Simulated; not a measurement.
**Cu₂Ag₂HgS₂, a cell with a point defect**

```
S Ag Cu Hg
1.0
     2.24364    3.67927    0.00099
     2.24344   -3.67914    0.00251
    -0.00688    0.00183   -8.81826
S Ag Cu Hg
2 2 2 1
Direct
  0.80651 0.20461 0.75245
  0.19389 0.79589 0.25310
  0.00230 0.00687 0.00040
  0.00187 0.01071 0.49909
  0.47451 0.54285 0.74906
  0.53580 0.45664 0.24739
  0.34853 0.68901 0.47902
```

Method: LDA, with U_eff = 5.08 eV on Cu d (all-electron-ortho-atomic projectors), collinear spin; PAW, plane waves to 420 eV, 5×5×2 (shifted by 0.5, 0.5, 0.5 steps) mesh, fermi-dirac occupations (width 0.0406 eV), atoms fixed.

The state carries no moments; the state need not be the lowest.

**Question.** What is the band gap?

**Answer.** The gap on the k mesh is 0.29 eV; the mesh may miss the band edges, so the true gap of this level can be smaller.

**Question.** Where is the largest force?

**Answer.** The largest is on S2: 5.15 eV/Å, components (-0.18, -2.64, 4.42). It makes 175° with the line to a nearest neighbour, Hg7 at 2.22 Å, pointing away from it.

**Question.** Is the cell too large or too small?

**Answer.** The pressure is -0.4 GPa (compression positive), so with the atoms held at these fractions the cell is close to zero pressure; the forces are large, so a full relaxation may end otherwise. The principal stresses -4.9, -0.4, 4.1 GPa differ, so its shape would change too.

**Question.** Which element gives electrons and which takes them?

**Answer.** Bader charges in e: Cu +0.33, Ag +0.23, Hg +0.03, S -0.62 to -0.53. In the mean Cu gives up most and S takes most.

Origin: a cell with a point defect, so it need not be a known compound. Caveats: an odd or shifted mesh can miss the band edges, so this level's true gap may be smaller; no spin-orbit coupling, which can shift this gap by tenths of an eV; atoms or cell far from equilibrium.

The run behind this (7 atoms in its input) took 3.1 min of wall time on one thread (processor not recorded). The program was a development build.
